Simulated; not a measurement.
Input, command and steps of a relaxation.

```yaml
crystal:
  lattice:
    - [20.9, 0.0, 0.0]
    - [0.0, 9.3, 0.0]
    - [0.0, 0.0, 3.1825416844]
  atoms:
    - { symbol: Ga, position: [0.2582314081, 0.5, 0.5], spin: 1.0 }
    - { symbol: Ga, position: [0.3901051855, 0.5, 1.0] }
    - { symbol: Ga, position: [0.5219789629, 0.5, 0.5] }
    - { symbol: Ga, position: [0.6538527403, 0.5, 0.0] }
    - { symbol: Ga, position: [0.7857265177, 0.5, 0.5], spin: 1.0 }
    - { symbol: "N", position: [0.2142734823, 0.5, 1.0], spin: 1.0 }
    - { symbol: "N", position: [0.3461472597, 0.5, 0.5] }
    - { symbol: "N", position: [0.4780210371, 0.5, 0.0] }
    - { symbol: "N", position: [0.6098948145, 0.5, 0.5] }
    - { symbol: "N", position: [0.7417685919, 0.5, 0.0], spin: 1.0 }
basis:
  ecutwfc: 420
kpoints:
  mp_grid: { grid: [1, 1, 17] }
hamiltonian:
  xc: pbesol
scf:
  occupations: { method: gaussian, width: 0.05 }
output:
  forces: true
  stress: true
  eigenvalues: true
  populations: true
  write_density: true
  write_potential: true
  elf: true
  volumetric_format: npy
magnetization:
  spin_polarized: true
relax:
  adjacent_minimum: "off"
  f_tol: 0.02
  max_steps: 45
  cell: { fix: [a, b, alpha, beta, gamma], stress_tol: 0.03 }
```

```bash
dft run input.yaml --threads 4 --pin off --max-ram 11264MiB --backend cpu --events-out ev --progress --plain --runs-dir out
```

Computed with DFT PBEsol, scalar-relativistic, plane waves, PAW.

Of 6 frames 6 are shown, positions in Å and forces in eV/Å; the SCF threshold varies from step to step. Steps run on the plane waves of an earlier cell, with a Pulay correction in the pressure. The basis is chosen afresh for the last frame, the zero of the energies, and can be on the way; energy and pressure step there, also at an unchanged geometry.

```xyz
10
Lattice="20.9000 0.0000 0.0000 0.0000 9.3000 0.0000 0.0000 0.0000 3.1825" Properties=species:S:1:pos:R:3:forces:R:3 pbc="T T T" step=1 free_energy_over_end_meV_per_atom=7.51 pressure_GPa=0.19
Ga    5.3970    4.6500    1.5913   -1.2570    0.0000    0.0000
Ga    8.1532    4.6500    3.1825   -0.3520    0.0000    0.0000
Ga   10.9094    4.6500    1.5913   -0.2960    0.0000    0.0000
Ga   13.6655    4.6500    0.0000   -0.5190    0.0000    0.0000
Ga   16.4217    4.6500    1.5913    0.3120    0.0000    0.0000
N     4.4783    4.6500    3.1825    0.7900    0.0000    0.0000
N     7.2345    4.6500    1.5913    0.6620    0.0000    0.0000
N     9.9906    4.6500    0.0000    0.2880    0.0000    0.0000
N    12.7468    4.6500    1.5913    0.2790    0.0000    0.0000
N    15.5030    4.6500    0.0000    0.0930    0.0000    0.0000
10
Lattice="20.9000 0.0000 0.0000 0.0000 9.3000 0.0000 0.0000 0.0000 3.1986" Properties=species:S:1:pos:R:3:forces:R:3 pbc="T T T" step=2 free_energy_over_end_meV_per_atom=3.42 pressure_GPa=0.05
Ga    5.3967    4.6500    1.5993   -0.8540    0.0000    0.0000
Ga    8.1505    4.6500    3.1986   -0.2710    0.0000    0.0000
Ga   10.8984    4.6500    1.5993   -0.2120    0.0000    0.0000
Ga   13.6472    4.6500    0.0000   -0.3010    0.0000    0.0000
Ga   16.4170    4.6500    1.5993    0.1300    0.0000    0.0000
N     4.5161    4.6500    3.1986    0.5420    0.0000    0.0000
N     7.2465    4.6500    1.5993    0.4550    0.0000    0.0000
N     9.9922    4.6500    0.0000    0.2150    0.0000    0.0000
N    12.7403    4.6500    1.5993    0.2090    0.0000    0.0000
N    15.4952    4.6500    0.0000    0.0870    0.0000    0.0000
10
Lattice="20.9000 0.0000 0.0000 0.0000 9.3000 0.0000 0.0000 0.0000 3.2081" Properties=species:S:1:pos:R:3:forces:R:3 pbc="T T T" step=3 free_energy_over_end_meV_per_atom=0.42 pressure_GPa=0.05
Ga    5.3832    4.6500    1.6041   -0.0490    0.0000    0.0000
Ga    8.1394    4.6500    3.2081    0.0570    0.0000    0.0000
Ga   10.8837    4.6500    1.6041    0.0520    0.0000    0.0000
Ga   13.6268    4.6500    0.0000   -0.0290    0.0000    0.0000
Ga   16.4052    4.6500    1.6041    0.0400    0.0000    0.0000
N     4.5777    4.6500    3.2081    0.0750    0.0000    0.0000
N     7.2618    4.6500    1.6041   -0.0380    0.0000    0.0000
N     9.9961    4.6500    0.0000   -0.0630    0.0000    0.0000
N    12.7392    4.6500    1.6041   -0.0700    0.0000    0.0000
N    15.4868    4.6500    0.0000    0.0240    0.0000    0.0000
10
Lattice="20.9000 0.0000 0.0000 0.0000 9.3000 0.0000 0.0000 0.0000 3.2215" Properties=species:S:1:pos:R:3:forces:R:3 pbc="T T T" step=4 free_energy_over_end_meV_per_atom=0.52 pressure_GPa=-0.05
Ga    5.3944    4.6500    1.6108   -0.0900    0.0000    0.0000
Ga    8.1425    4.6500    3.2215   -0.0810    0.0000    0.0000
Ga   10.8789    4.6500    1.6108   -0.0960    0.0000    0.0000
Ga   13.6162    4.6500    0.0000   -0.0190    0.0000    0.0000
Ga   16.3953    4.6500    1.6108    0.0060    0.0000    0.0000
N     4.6039    4.6500    3.2215    0.0200    0.0000    0.0000
N     7.2675    4.6500    1.6108    0.0830    0.0000    0.0000
N     9.9928    4.6500    0.0000    0.0880    0.0000    0.0000
N    12.7279    4.6500    1.6108    0.1200    0.0000    0.0000
N    15.4806    4.6500    0.0000   -0.0310    0.0000    0.0000
10
Lattice="20.9000 0.0000 0.0000 0.0000 9.3000 0.0000 0.0000 0.0000 3.2160" Properties=species:S:1:pos:R:3:forces:R:3 pbc="T T T" step=5 free_energy_over_end_meV_per_atom=0.34 pressure_GPa=0.00
Ga    5.3868    4.6500    1.6080    0.0140    0.0000    0.0000
Ga    8.1398    4.6500    3.2160    0.0000    0.0000    0.0000
Ga   10.8797    4.6500    1.6080    0.0020    0.0000    0.0000
Ga   13.6199    4.6500    0.0000   -0.0030    0.0000    0.0000
Ga   16.4006    4.6500    1.6080   -0.0010    0.0000    0.0000
N     4.5974    4.6500    3.2160   -0.0140    0.0000    0.0000
N     7.2649    4.6500    1.6080    0.0000    0.0000    0.0000
N     9.9943    4.6500    0.0000   -0.0040    0.0000    0.0000
N    12.7333    4.6500    1.6080    0.0020    0.0000    0.0000
N    15.4832    4.6500    0.0000    0.0020    0.0000    0.0000
10
Lattice="20.9000 0.0000 0.0000 0.0000 9.3000 0.0000 0.0000 0.0000 3.2160" Properties=species:S:1:pos:R:3:forces:R:3 pbc="T T T" step=6 free_energy_over_end_meV_per_atom=0.00 pressure_GPa=0.00
Ga    5.3868    4.6500    1.6080    0.0150    0.0000    0.0000
Ga    8.1398    4.6500    3.2160    0.0000    0.0000    0.0000
Ga   10.8797    4.6500    1.6080    0.0030    0.0000    0.0000
Ga   13.6199    4.6500    0.0000   -0.0020    0.0000    0.0000
Ga   16.4006    4.6500    1.6080    0.0000    0.0000    0.0000
N     4.5974    4.6500    3.2160   -0.0140    0.0000    0.0000
N     7.2649    4.6500    1.6080    0.0000    0.0000    0.0000
N     9.9943    4.6500    0.0000   -0.0040    0.0000    0.0000
N    12.7333    4.6500    1.6080    0.0010    0.0000    0.0000
N    15.4832    4.6500    0.0000    0.0020    0.0000    0.0000
```

The run took 4.2 min on 4 threads of Arm Neoverse V1, on a shared host, peak memory 1.5 GiB.